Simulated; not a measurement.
## The gap of In5GaAsP5 (zincblende [001] superlattice): a ladder of methods and an error budget

Wanted: the gap of In5GaAsP5 (zincblende [001] superlattice) by functionals, hybrids and G0W0, carried to the basis limit, with what remains uncertain.

Program: an electronic-structure code. Level of theory: density functionals, hybrids, G0W0, plane waves, PAW. Results are calculated unless marked as measured.

## 1. Set-up

The cell holds 12 atoms: 5 In, 5 P, 1 Ga and 1 As. Its edges and angles: a = 4.133 Å, b = 4.125 Å, c = 17.537 Å, α = 90.0°, β = 90.0°, γ = 90.0°. It derives from InP. Regions: InP, 10 atoms (5 In and 5 P); GaAs, 2 atoms (1 Ga and 1 As). The structure's axis is c.

Coordinates:

```cif
data_structure
_symmetry_space_group_name_H-M 'P 1'
_symmetry_Int_Tables_number 1
_cell_length_a 4.1333
_cell_length_b 4.1253
_cell_length_c 17.5368
_cell_angle_alpha 90.000
_cell_angle_beta 90.000
_cell_angle_gamma 90.000
_cell_volume 299.02
loop_
_atom_site_label
_atom_site_type_symbol
_atom_site_fract_x
_atom_site_fract_y
_atom_site_fract_z
_atom_site_occupancy
In1 In 0.00000 0.00000 0.04094 1
P2 P 0.50000 0.00000 0.12519 1
In3 In 0.50000 0.50000 0.20981 1
P4 P 0.00000 0.50000 0.29403 1
In5 In 0.00000 0.00000 0.37854 1
P6 P 0.50000 0.00000 0.46275 1
In7 In 0.50000 0.50000 0.54725 1
P8 P 0.00000 0.50000 0.63143 1
In9 In 0.00000 0.00000 0.71587 1
P10 P 0.50000 0.00000 0.80070 1
Ga11 Ga 0.50000 0.50000 0.87279 1
As12 As 0.00000 0.50000 0.95000 1
```

The structure was relaxed with PBEsol. The runs that relaxed it are not among those shown.

## 2. PBEsol bands

Levels along a band path, at the cheap level, show where the edges lie and whether the meshes to come will hold them.

This step: DFT, PBEsol, plane waves, PAW; PAW set soft_1.

input.yaml

```yaml
crystal:
  lattice:
    - [4.1332598782, 0.0, 0.0]
    - [0.0, 4.1253048562, 0.0]
    - [0.0, 0.0, 17.5367592594]
  atoms:
    - { symbol: In, position: [0.0, 0.0, 0.0409443277] }
    - { symbol: P, position: [0.5, 0.0, 0.1251862792] }
    - { symbol: In, position: [0.5, 0.5, 0.2098120849] }
    - { symbol: P, position: [0.0, 0.5, 0.2940255058] }
    - { symbol: In, position: [0.0, 0.0, 0.378538387] }
    - { symbol: P, position: [0.5, 0.0, 0.4627472475] }
    - { symbol: In, position: [0.5, 0.5, 0.5472457918] }
    - { symbol: P, position: [0.0, 0.5, 0.6314348115] }
    - { symbol: In, position: [0.0, 0.0, 0.7158660317] }
    - { symbol: P, position: [0.5, 0.0, 0.8007035066] }
    - { symbol: Ga, position: [0.5, 0.5, 0.8727902691] }
    - { symbol: As, position: [0.0, 0.5, 0.9499982473] }
kpoints:
  mp_grid: { grid: [6, 6, 2] }
  band_path:
    path:
      - [[0.0, 0.0, 0.0], [0.5, 0.0, 0.0], [0.5, 0.5, 0.0], [0.0, 0.5, 0.0], [0.0, 0.0, 0.0], [0.0, 0.0, 0.5], [0.5, 0.0, 0.5], [0.5, 0.5, 0.5], [0.0, 0.5, 0.5], [0.0, 0.0, 0.5]]
      - [[0.5, 0.0, 0.0], [0.5, 0.0, 0.5]]
      - [[0.0, 0.5, 0.0], [0.0, 0.5, 0.5]]
      - [[0.5, 0.5, 0.0], [0.5, 0.5, 0.5]]
    npoints: 10
hamiltonian:
  xc: pbesol
  pseudopotentials: { kind: paw, paw: { folder: soft_1 }, xc_functional: pbe }
scf:
  occupations: { method: fermi_dirac, width: 0.02 }
  n_extra_bands: 8
output:
  eigenvalues: true
  write_density: true
  write_potential: true
  elf: true
  volumetric_format: npy
```

Started as:

```bash
> dft run input.yaml --threads 3 --pin off --max-ram 92160MiB --backend cuda --events-out ev --progress --plain --runs-dir out --devices 1 --max-vram 13GiB
```

Numbers of over 12 decimals in the logs are rounded to 6 here.

The program printed:

```text
scf.n_extra_bands = 8 over 59 filled bands (N_el = 118.0): the run solves 67 bands
GPUs: using 1 of 1 available (devices: 1).
Engine: dft, x86_64-unknown-linux-gnu
Pseudopotentials: kind: paw
Pseudopotential: In, paw, valence charge 13, recommended cutoff 420 eV (normal), soft_1/In.paw
Pseudopotential: P, paw, valence charge 5, recommended cutoff 420 eV (normal), soft_1/P.paw
Pseudopotential: Ga, paw, valence charge 13, recommended cutoff 420 eV (normal), soft_1/Ga.paw
Pseudopotential: As, paw, valence charge 15, recommended cutoff 420 eV (normal), soft_1/As.paw
Functional definition: PBEsol
  exchange = pbesol_x
  correlation = pbesol_c
device memory: the entry about to start is reckoned to put 6.0 GiB on a device that reports 48.1 GiB free (of which the cap on the GPU budget leaves the run 13.0 GiB)
GPU FFT provider: cuFFT
GPU libraries: cuBLAS 13.8.2, cuFFT 12.4.0, cuSOLVER 12.3.4
Crystal: 12 atoms, lattice volume = 299.019 Å³
Basis set: ecut = 420 eV, 5803 PW (Γ)
Bands: 67, of which v1, the nominal top of the filled ones, is band 59 counted from 1 (58 counted from 0)
Symmetry: 4 space group operations
Space group: Pmm2 (ITA 25), of the structure as read, at distance tolerance 6.7e-5 Å
k-points: 32 of 72
Non-local potential: In, projectors of the file, l = 0: 2, l = 1: 2, l = 2: 2, l = 3: 1
Non-local potential: P, projectors of the file, l = 0: 2, l = 1: 2, l = 2: 1
Non-local potential: Ga, projectors of the file, l = 0: 2, l = 1: 2, l = 2: 3, l = 3: 1
Non-local potential: As, projectors of the file, l = 0: 2, l = 1: 2, l = 2: 3, l = 3: 1
PAW form: soft (Blöchl's): semilocal exchange-correlation on the pseudo side does not see the compensation charge
PAW frozen core: In, regenerated for the run's functional, and the local potential with it (the file was generated under x = pbe(κ = 0.804, μ = 0.219515), c = pbe(β = 0.066725))
PAW frozen core: P, regenerated for the run's functional, and the local potential with it (the file was generated under x = pbe(κ = 0.804, μ = 0.219515), c = pbe(β = 0.066725))
PAW frozen core: Ga, regenerated for the run's functional, and the local potential with it (the file was generated under x = pbe(κ = 0.804, μ = 0.219515), c = pbe(β = 0.066725))
PAW frozen core: As, regenerated for the run's functional, and the local potential with it (the file was generated under x = pbe(κ = 0.804, μ = 0.219515), c = pbe(β = 0.066725))
PAW one-centre angular grid: In, 590 points (default); XC on 64 Gauss nodes
PAW one-centre angular grid: P, 110 points (default); XC on 64 Gauss nodes
PAW one-centre angular grid: Ga, 590 points (default); XC on 64 Gauss nodes
PAW one-centre angular grid: As, 590 points (default); XC on 64 Gauss nodes
Initial density: superposition of atomic densities (chi_scale 0.1, normalization cell, long waves kept (reshape's long-wave potential 0.66 eV rms))
Initial wavefunctions: pseudopotential atomic-orbital guess
GPU buffer pool allocated for 108000 grid points (all kernels)
GPU transforms: local potential and band sums: pruned to the plane-wave sphere, on 27×27×120
Functional: x = pbesol(κ = 0.804, μ = 0.123457), c = pbesol(β = 0.046)
SCF iter   1: F=—  HF=-39888.045773 eV  |F-HF|=—  |Δ(HF+E_count)|=         —  Δρ=3.46e-2  dr2=7.67e0  ethr=3.10e-3  ⟨swp⟩=9.1  Hψ=10374  notcnv=0
preconditioner: auto → Resta (q_TF=auto, 2.337 Å⁻¹)  ε∞=4.2  [insulator: Δε(μ)=0.444 eV  Ē_g=12.487 eV  σ=0.020 eV  W_gap=0.87  n_scr=68 (ndim 8)  ℏωp=22.3 eV  f_vac=0.000  D(μ)=1.26/eV (n_scr^D=4)  ε∞_Penn≈4.2]
SCF iter   2: F=—  HF=-39886.620234 eV  |F-HF|=—  |Δ(HF+E_count)|=    1.43e0  Δρ=1.93e-2  dr2=9.96e-1  ethr=3.10e-3  ⟨swp⟩=3.5  Hψ=3406  notcnv=0  defer=84
SCF iter   3: F=—  HF=-39886.445913 eV  |F-HF|=—  |Δ(HF+E_count)|=   1.74e-1  Δρ=7.26e-3  dr2=1.97e-1  ethr=8.44e-4  ⟨swp⟩=2.5  Hψ=4441  notcnv=0  defer=86
SCF iter   4: F=—  HF=-39886.424167 eV  |F-HF|=—  |Δ(HF+E_count)|=   2.17e-2  Δρ=1.98e-3  dr2=1.81e-2  ethr=1.67e-4  ⟨swp⟩=3.8  Hψ=4333  notcnv=0  defer=87
SCF iter   5: F=—  HF=-39886.421431 eV  |F-HF|=—  |Δ(HF+E_count)|=   2.74e-3  Δρ=9.06e-4  dr2=2.80e-3  ethr=1.53e-5  ⟨swp⟩=2.8  Hψ=4393  notcnv=0  defer=87
SCF iter   6: F=—  HF=-39886.422549 eV  |F-HF|=—  |Δ(HF+E_count)|=   1.12e-3  Δρ=3.56e-4  dr2=5.64e-4  ethr=2.37e-6  ⟨swp⟩=2.0  Hψ=3912  notcnv=0  defer=87
SCF iter   7: F=—  HF=-39886.422980 eV  |F-HF|=—  |Δ(HF+E_count)|=   4.31e-4  Δρ=1.11e-4  dr2=3.87e-5  ethr=4.78e-7  ⟨swp⟩=2.0  Hψ=3943  notcnv=0  defer=87
SCF iter   8: F=—  HF=-39886.423248 eV  |F-HF|=—  |Δ(HF+E_count)|=   2.69e-4  Δρ=3.25e-5  dr2=2.93e-6  ethr=3.28e-8  ⟨swp⟩=2.2  Hψ=4011  notcnv=0  defer=87
SCF iter   9: F=—  HF=-39886.423253 eV  |F-HF|=—  |Δ(HF+E_count)|=   4.57e-6  Δρ=1.11e-5  dr2=5.02e-7  ethr=2.49e-9  ⟨swp⟩=2.3  Hψ=3954  notcnv=0  defer=87
SCF iter  10: F=—  HF=-39886.423253 eV  |F-HF|=—  |Δ(HF+E_count)|=   3.90e-7  Δρ=2.98e-6  dr2=1.13e-7  ethr=8.47e-11  ⟨swp⟩=14.7  Hψ=9329  notcnv=0
SCF iter  11: F=-39886.423253 eV  HF=-39886.423253 eV  |F-HF|=2.76e-9  |Δ(HF+E_count)|=   2.83e-8  Δρ=1.25e-6  dr2=1.09e-8  ethr=8.47e-11  ⟨swp⟩=3.0  Hψ=4381  notcnv=0
SCF 1 converged in 11 iterations: F = -39886.423253 eV  dr2 = 1.09e-8
[...]
device memory: the entry about to start is reckoned to put 5.1 GiB on a device that reports 52.6 GiB free (of which the cap on the GPU budget leaves the run 13.0 GiB)
NSCF: frozen V_eff on 124 k-points
SCF converged after 11 iterations
Free energy (F): -39886.423253 eV
Harris-Foulkes:  -39886.423253 eV  (|F-HF|=2.76e-9)
Internal energy: -39886.423253 eV  (E = F + TS)
E sigma→0 (E₀):  -39886.423253 eV
Entropy (-TS):   -0.000000 eV (-0.000 meV/atom)
Fermi energy:    7.252732 eV
--- Per-component energies (eV) ---
  E_band       = -604.213954
  E_kinetic    = 1647.086192
  E_local      = -11927.598447  (includes V_loc(G=0)·N_el)
  E_nonlocal   = 1321.346184
  E_hartree    = 5593.081873
  E_xc         = -1199.698707
  E_vxc        = -880.520710  (∫ρ·V_xc dr)
  E_paw        = -27332.964226  (= ΣΔE_a)
  E_vpaw       = -1950.690766  (= ΣTr[D̂ρ^β])
  E_aug_tail   = 0.000477  (compensation charges beyond the density's cutoff)
  E_ewald      = -7990.916007
  E_core_change = 3.239407  (= ΣΔE_core)
  E_smearing   = -0.000000  (= −TS)
  E_closure    = -0.000000  (closes the sum)
  Σ components = -39886.423253   (vs F -39886.423253, Δ=0.00e0)
--- Band table (eV; the first three rows and the last of 32) ---
  k-point 0: bands = [... 55 lower, 6.3041, 6.9289, 6.9715, 7.0383, 7.4660, 8.5103, 8.6429, 8.8408, ... 4 higher]
  k-point 1: bands = [... 55 lower, 6.6495, 6.6556, 6.7507, 6.8721, 8.2586, 8.4286, 8.6773, 8.7079, ... 4 higher]
  k-point 2: bands = [... 55 lower, 6.2141, 6.2990, 6.4404, 6.8667, 8.6461, 8.8626, 9.0428, 9.2019, ... 4 higher]
  k-point 31: bands = [... 55 lower, 4.3937, 4.4082, 4.4880, 4.5380, 8.8912, 8.9939, 9.0319, 9.1716, ... 4 higher]
```

Run time: 13 s. Hardware: 1 × NVIDIA H100 80GB HBM3 (shared by 6 runs) with 3 threads of AMD EPYC 7R13 (Zen 3), shared host; peak memory 1.2 GiB.

Reading the cycles: dr2 is the Hartree energy of the density residual (eV), the measure of convergence; HF is the Harris–Foulkes estimate of the energy, which meets the free energy F at convergence.

Numbers from this step:

```
filled bands         : 59
gap                  : 0.4278 eV
valence top at       : Γ
conduction bottom at : Γ
least direct gap     : 0.4278 eV
```

The gap is direct, at Γ.

The electronic bands at the labelled points (eV, zero at the top of the highest nominally filled band):

```
    point  band 56  band 57  band 58  band 59  band 60  band 61  band 62  band 63
        Γ    -0.73    -0.11    -0.07     0.00     0.43     1.47     1.60     1.80
  halfway    -0.77    -0.75    -0.67    -0.22     1.40     1.72     1.96     2.30
        X    -1.07    -1.05    -1.05    -0.60     1.32     1.79     1.84     1.86
  halfway    -1.84    -1.79    -1.75    -1.66     2.40     2.47     2.52     2.53
        S    -2.49    -2.48    -2.40    -2.37     1.45     1.60     1.95     2.06
  halfway    -1.82    -1.82    -1.73    -1.71     2.40     2.44     2.50     2.55
        Y    -1.09    -1.07    -1.06    -1.05     1.44     1.78     1.80     1.84
  halfway    -0.81    -0.80    -0.70    -0.32     1.48     1.74     2.02     2.20
        Γ    -0.73    -0.11    -0.07     0.00     0.43     1.47     1.60     1.80
  halfway    -0.56    -0.52    -0.14    -0.06     0.82     1.46     1.60     1.81
        Z    -0.39    -0.38    -0.29    -0.17     1.22     1.39     1.64     1.67
  halfway    -0.84    -0.75    -0.51    -0.28     1.43     1.75     2.08     2.31
        U    -1.05    -1.05    -1.04    -0.60     1.05     1.32     2.09     2.57
  halfway    -1.98    -1.86    -1.74    -1.69     2.22     2.30     2.37     2.41
        R    -2.64    -2.63    -2.55    -2.50     1.85     1.96     1.99     2.13
  halfway    -1.97    -1.94    -1.73    -1.73     2.22     2.27     2.35     2.45
        T    -1.06    -1.06    -1.05    -1.05     1.08     1.31     2.25     2.56
  halfway    -0.84    -0.73    -0.50    -0.45     1.55     1.77     2.08     2.27
        Z    -0.39    -0.38    -0.29    -0.17     1.22     1.39     1.64     1.67
jump to X    -1.07    -1.05    -1.05    -0.60     1.32     1.79     1.84     1.86
  halfway    -1.07    -1.05    -1.05    -0.60     1.17     1.47     1.96     2.29
        U    -1.05    -1.05    -1.04    -0.60     1.05     1.32     2.09     2.57
jump to Y    -1.09    -1.07    -1.06    -1.05     1.44     1.78     1.80     1.84
  halfway    -1.09    -1.08    -1.06    -1.05     1.22     1.46     2.03     2.24
        T    -1.06    -1.06    -1.05    -1.05     1.08     1.31     2.25     2.56
jump to S    -2.49    -2.48    -2.40    -2.37     1.45     1.60     1.95     2.06
```

ELF in the ca plane at fractional y = 0.500, with atoms of In and P and Ga and As within 0.2 Å of it. It is the smooth field of the valence electrons, not physical close to the nuclei.

Ten even steps from '0' (0.00) to '9' (0.86), each cell a mean:
```
76200000258931686200000269821786200002576225
64100001237998874100011247998874100012588766
41000012222588641000122223688641000122347875
10000122111244310000122111244210001222113542
00000122000222000000222000221000001220002320
00000122000222100000122001222100001221002331
20000122222366420000122222366420000222235764
52000012224899763000012225898752000022468876
75200001248975785200001258975885100002587446
76200000158810597300000269700696200002575114
```
Columns run along c (17.5 Å), rows up along a (4.1 Å). Atoms in or near the plane, at fractional coordinates: In at (0.21, 0.50), P at (0.29, 0.00), In at (0.55, 0.50), P at (0.63, 0.00), Ga at (0.87, 0.50), As at (0.95, 0.00).

Valence density in the ca plane at fractional y = 0.500, with atoms of In and P and Ga and As within 0.2 Å of it. It is the smooth field of the valence electrons, not physical close to the nuclei.

Ten steps, logarithmic in the rise over the least value, from '0' (0 e/Å³) to '9' (30 e/Å³), each cell a mean:
```
10000000001221210000000001211210000000013884
10000000011222110000000011222110000000112332
00000001222111100000001222111000000001121111
00000002555210000000012554210000000013642100
00000013676310000000014676310000000026982100
00000013676310000000013665210000000015862100
00000001343211000000001343110000000012321110
00000000111221100000000111221100000000112221
10000000001222210000000001222210000000012553
20000000001211221000000001211210000000014995
```
Columns run along c (17.5 Å), rows up along a (4.1 Å). Atoms in or near the plane, at fractional coordinates: In at (0.21, 0.50), P at (0.29, 0.00), In at (0.55, 0.50), P at (0.63, 0.00), Ga at (0.87, 0.50), As at (0.95, 0.00).

## 3. PBEsol+SOC

Spin-orbit coupling can split or shift the edges; a non-collinear run measures by how much.

This step: DFT, PBEsol with spin-orbit coupling, plane waves, PAW; PAW set soft_1.

input.yaml, the sections that differ from step 2:

```yaml
kpoints:
  mp_grid: { grid: [6, 6, 2] }
  band_path:
    path:
      - [0.0, 0.0, 0.0]
      - [0.5, 0.0, 0.0]
      - [0.5, 0.5, 0.0]
      - [0.0, 0.5, 0.0]
      - [0.0, 0.0, 0.5]
      - [0.5, 0.0, 0.5]
      - [0.5, 0.5, 0.5]
      - [0.0, 0.5, 0.5]
    npoints: 1
hamiltonian:
  xc: pbesol
  pseudopotentials: { kind: paw_fr, paw: { folder: soft_1 }, xc_functional: pbe }
scf:
  occupations: { method: fermi_dirac, width: 0.02 }
  n_extra_bands: 16
magnetization:
  noncollinear: true
  spin_orbit: true
# crystal, output: as in step 2
```

The program printed:

```text
[...]
GPUs: using 1 of 1 available (devices: 1).
[...]
non-collinear run that drives no moment, with spin-orbit: no starting moment large enough to seed its density (crystal.atoms[].spin), no starting occupations that ask for one, no magnetisation constraint and no magnetic field, so the semilocal B_xc is pinned to zero
[...]
GPU FFT provider: cuFFT
[...]
k-point 0: bands = [... 114 lower, 6.9953, 6.9953, 7.0679, 7.0679, 7.4670, 7.4670, 8.5091, 8.5091, ... 12 higher]
  k-point 1: bands = [... 114 lower, 6.7556, 6.7556, 6.8796, 6.8796, 8.2570, 8.2570, 8.4283, 8.4283, ... 12 higher]
  k-point 2: bands = [... 114 lower, 6.3986, 6.4712, 6.8605, 6.8765, 8.6385, 8.6489, 8.8504, 8.8699, ... 12 higher]
  k-point 31: bands = [... 114 lower, 4.5010, 4.5010, 4.5442, 4.5442, 8.8838, 8.8838, 8.9956, 8.9956, ... 12 higher]
[key lines of the parts left out:]
SCF converged after 11 iterations
Magnetization: |M| = 0.0000 μB,  M = (+0.0000, +0.0000, +0.0000) μB
Free energy (F): -39896.021657 eV
Fermi energy:    7.267739 eV
```

Elapsed: 14 s, on 1 × NVIDIA H100 80GB HBM3 (shared by 6 runs) with 3 threads; peak memory 2.1 GiB; 19 s of CPU time.

Numbers from this step:

| Quantity | Value |
| --- | --- |
| gap | 0.3991 eV |
| valence top at | Γ |
| conduction bottom at | Γ |
| least direct gap | 0.3991 eV |

The gap stands −0.03 eV against PBEsol.

## 4. HSE06

HSE06 mixes in a quarter of exact exchange at short range. Exchange couples all pairs of k points, which makes a full band path dear, so levels are read on the mesh and at chosen points.

This step: DFT, HSE06, plane waves, PAW; PAW set soft_1.

input.yaml: that of step 3 with these lines changed.

```diff
@@ -19,3 +19,3 @@
 kpoints:
-  mp_grid: { grid: [6, 6, 2] }
+  mp_grid: { grid: [4, 4, 2] }
   band_path:
@@ -32,10 +32,7 @@
 hamiltonian:
-  xc: pbesol
-  pseudopotentials: { kind: paw_fr, paw: { folder: soft_1 }, xc_functional: pbe }
+  xc: hse06
+  pseudopotentials: { kind: paw, paw: { folder: soft_1 } }
 scf:
-  occupations: { method: fermi_dirac, width: 0.02 }
-  n_extra_bands: 16
-magnetization:
-  noncollinear: true
-  spin_orbit: true
+  occupations: { method: fixed }
+  n_extra_bands: 8
 output:
```

The program printed:

```text
[...]
GPUs: using 1 of 1 available (devices: 1).
[...]
davidson cushion auto → on  (no smearing: the cushion is to keep the highest requested band from converging to the state above it; pin scf.eigensolver.cushion to override)
[...]
GPU FFT provider: cuFFT
GPU libraries: cuBLAS 13.8.2, cuFFT 12.4.0, cuSOLVER 12.3.4
Crystal: 12 atoms, lattice volume = 299.019 Å³
Basis set: ecut = 420 eV, 5803 PW (Γ)
[...]
E sigma→0 (E₀):  -40434.253345 eV
Fermi energy:    6.740568 eV
[...]
--- Band table (eV; the first three rows and the last of 18) ---
  k-point 0: bands = [... 55 lower, 5.9620, 6.6465, 6.6632, 6.7406, 8.0496, 8.9544, 9.1353, 9.3046, ... 4 higher]
  k-point 1: bands = [... 55 lower, 6.3175, 6.3276, 6.4380, 6.5772, 8.7239, 8.9045, 9.1277, 9.1710, ... 4 higher]
  k-point 2: bands = [... 55 lower, 5.8636, 5.9086, 6.0241, 6.3939, 9.0643, 9.3372, 9.5902, 9.7960, ... 4 higher]
  k-point 17: bands = [... 55 lower, 3.8949, 3.9157, 4.0257, 4.0566, 9.3300, 9.4288, 9.4699, 9.6171, ... 4 higher]
[key lines of the parts left out:]
Free energy (F): -40434.253345 eV
```

Elapsed: 67 s, on 1 × NVIDIA H100 80GB HBM3 (shared by 6 runs) with 3 threads; peak memory 1.9 GiB; 1.8 min of CPU time.

Numbers from this step:

```yaml
gap: 1.309 eV
valence_top_at: Γ
conduction_bottom_at: Γ
least_direct_gap: 1.309 eV
```

The gap stands +0.88 eV against PBEsol.

(Part 1 of 2 ends here.)

[Paths, hosts, dates, memory and timing lines, banners, echoed tables and standing remarks are left out of the program output.]

[Logs are printed without paths, hosts, clocks, repeated set-up lines and the standing remarks that a program may print on its own settings, such as how far it seeks lower states.]

[Runs of the session that timed out or met a known fault of the program may be left out.]

[Cells called generated may have been cut or substituted from an entry of the Crystallography Open Database or the Materials Project.]

[Hosts, paths, dates, database ids (printed as entryN), source tags and the programs' standing remarks are cut or masked in the printed files.]
